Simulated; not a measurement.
Structure: CrSi2P4 (MoSi2N4-type monolayer), at its r2SCAN minimum. The sheet's in-plane cell has a = 3.414 Å, b = 3.414 Å (γ = 120.0°), and its outermost atoms lie 9.13 Å apart along the normal. Cr is surrounded by 6 P at 2.36 Å; P is surrounded by 1 Si at 2.24 Å and 3 Cr at 2.36 Å; Si is surrounded by 4 P at 2.22–2.24 Å; P is surrounded by 3 Si at 2.22 Å.

```yaml
crystal:
  lattice:
    - [3.41399, 0.00000, 0.00000]
    - [-1.70699, 2.95660, 0.00000]
    - [0.00000, 0.00000, 41.98172]
  atoms:
    - { symbol: Cr, position: [0.00000, 0.00000, 0.30966] }
    - { symbol: P, position: [0.33333, 0.66667, 0.34060] }
    - { symbol: P, position: [0.33333, 0.66667, 0.27872] }
    - { symbol: Si, position: [0.33333, 0.66667, 0.39393] }
    - { symbol: Si, position: [0.33333, 0.66667, 0.22539] }
    - { symbol: P, position: [0.66667, 0.33333, 0.41837] }
    - { symbol: P, position: [0.66667, 0.33333, 0.20095] }
```
The sheet repeats along a and b alone.

3 runs of a plane-wave code on this cell differ in the functional (and in the settings that go with it). Levels are in eV from each run's valence top; v1 is the last filled band, c1 the first empty one.

Run A, mean stress 0.0 N/m (compression positive):
```tsv
point	v5	v3	v1	c1	c2	c3
Γ	-0.90	-0.84	0.00	2.80	2.80	2.86
M	-2.29	-1.25	-0.67	0.89	0.92	1.62
K	-2.78	-1.83	-0.17	0.29	1.19	2.31
```

Run B, mean stress -3.0 N/m (compression positive):
```tsv
point	v5	v3	v1	c1	c2	c3
Γ	-0.92	-0.87	-0.07	4.15	4.15	4.25
M	-2.45	-1.29	-0.74	2.15	2.15	2.78
K	-2.98	-1.94	0.00	1.21	2.52	3.63
```

Run C, mean stress -2.7 N/m (compression positive):
```tsv
point	v5	v3	v1	c1	c2	c3
Γ	-0.88	-0.83	-0.02	3.49	3.49	3.58
M	-2.37	-1.24	-0.69	1.47	1.51	2.12
K	-2.91	-1.88	0.00	0.61	1.85	2.95
```

Q: Match the runs to r2SCAN, HSE06, PBE0.

A: A is r2SCAN, B is PBE0, C is HSE06. In order of the gap: r2SCAN 0.29, HSE06 0.61, PBE0 1.21 eV. The stress vanishes for r2SCAN, which relaxed the cell.

No spin polarisation and no zero-point or thermal motion; the cell was built from a prototype and may be hypothetical.

The program warns that its thresholds are loose for a hybrid's stress.

The meshes of the hybrids are coarse, so their gaps aren't converged to the digits shown.

For some runs the program warns that the potential is rough where the density is thin, which bears on empty states near the vacuum.

Wall times with 7 atoms in the input: PBE band structure, 13 s; r2SCAN single point, 24 s; PBE relaxation, 41 s; r2SCAN relaxation, 79 s; HSE06 single point, 3.3 min; PBE0 single point, 3.3 min. They ran on 4 threads of Arm Neoverse V2. Launch command: `dft run input.yaml --threads 4 --pin off --max-ram 5529MiB --backend cpu --events-out ev --progress --plain --runs-dir out`. The times give a sense of scale, and aren't a controlled comparison. The hosts were shared, so the times are rough. The program was a development build.
